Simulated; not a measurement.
Level of theory: DFT PBE, scalar-relativistic, plane waves, PAW. Cutoff 420 eV, Γ-centred meshes of about 0.25 Å⁻¹ or finer for metals and 0.3 Å⁻¹ for insulators (2π included), Gaussian smearing. No spin polarisation.

Temperature and zero-point effects are left out.

Two forms of SnP4 were relaxed alike.

A.

```yaml
crystal:
  lattice:
    - [5.89170, 0.00000, 0.00000]
    - [0.00000, 4.87516, 0.00000]
    - [-0.93162, 0.00000, 7.97812]
  atoms:
    - { symbol: Sn, position: [0.00000, 0.50000, 0.50000] }
    - { symbol: Sn, position: [0.00000, 0.00000, 0.00000] }
    - { symbol: P, position: [0.28328, 0.71259, 0.25668] }
    - { symbol: P, position: [0.59321, 0.88840, 0.40109] }
    - { symbol: P, position: [0.71672, 0.21259, 0.24332] }
    - { symbol: P, position: [0.40679, 0.38840, 0.09891] }
    - { symbol: P, position: [0.71672, 0.28741, 0.74332] }
    - { symbol: P, position: [0.40679, 0.11160, 0.59891] }
    - { symbol: P, position: [0.28328, 0.78741, 0.75668] }
    - { symbol: P, position: [0.59321, 0.61160, 0.90109] }
```

B.

```yaml
crystal:
  lattice:
    - [1.68690, 0.97393, 9.56836]
    - [-1.68690, 0.97393, 9.56836]
    - [0.00000, -1.94787, 9.56836]
  atoms:
    - { symbol: Sn, position: [0.00000, 0.00000, 0.00000] }
    - { symbol: P, position: [0.42419, 0.42419, 0.42419] }
    - { symbol: P, position: [0.80003, 0.80003, 0.80003] }
    - { symbol: P, position: [0.19997, 0.19997, 0.19997] }
    - { symbol: P, position: [0.57581, 0.57581, 0.57581] }
```

Task: Which form is favoured at zero pressure, and by what margin per atom?

Result: A is lower, by 26 meV/atom. A has space group P2_1/c (No. 14), 22.9 Å³/atom and no gap on its mesh; B has space group R-3m (No. 166), 18.9 Å³/atom and no gap. Counting P atoms around Sn (those within 1.25 times the shortest such distance or 1.15 times the sum of covalent radii; the shortest distance is added where it is long for a bond), A has Sn 6 and B has Sn 6 from 3.3 Å. A and B both hold P–P nets. Even the lower one lies +0.05 eV/atom against the reference forms of the elements (uncorrected), so neither is stable at this level. In A, Sn is surrounded by 4 P at 2.86–2.90 Å and 2 P at 3.09 Å; P on its first site has 2 P at 2.20–2.22 Å and 2 Sn at 2.86–2.90 Å; P on its second site is surrounded by 3 P at 2.20–2.31 Å and 1 Sn at 3.09 Å. In B, Sn is surrounded by 6 P at 3.26 Å and 6 Sn at 3.37 Å; P on its first site has 3 P at 2.30 Å and 3 Sn at 3.26 Å; P on its second site has 3 P at 2.30 Å and 3 P at 2.73 Å. Both come from trial cells of a structure search, whose lowest cell (P-1, 21.4 Å³/atom) lies 37 meV/atom below the lower of the two.

The k mesh leaves some 4 meV/atom of noise in the energy of each metallic cell. Weakly bound directions are ill-defined at this level, which has no dispersion term (R-3m), and this can change margins and order among such cells. The zero gap of P2_1/c may come from the functional, which often closes small gaps, or the cell may be a true semimetal. Cells relaxed within their symmetry can be saddle points. Some structure types and database cells were kept out of the candidates from the start, so a known form may be missing.

Time and hardware: 3 of the runs behind this (PBE cell relaxation; inputs of 5 to 10 atoms) needed 5.4 to 19 min of wall time each, on one thread of Intel Xeon at 2.5 GHz (Skylake/Cascade Lake). Launch command: `dft run input.yaml --threads 1 --pin off --max-ram 2560MiB --backend cpu --events-out ev --progress --plain --runs-dir out`. The hosts were shared with other jobs. The program was a development build.
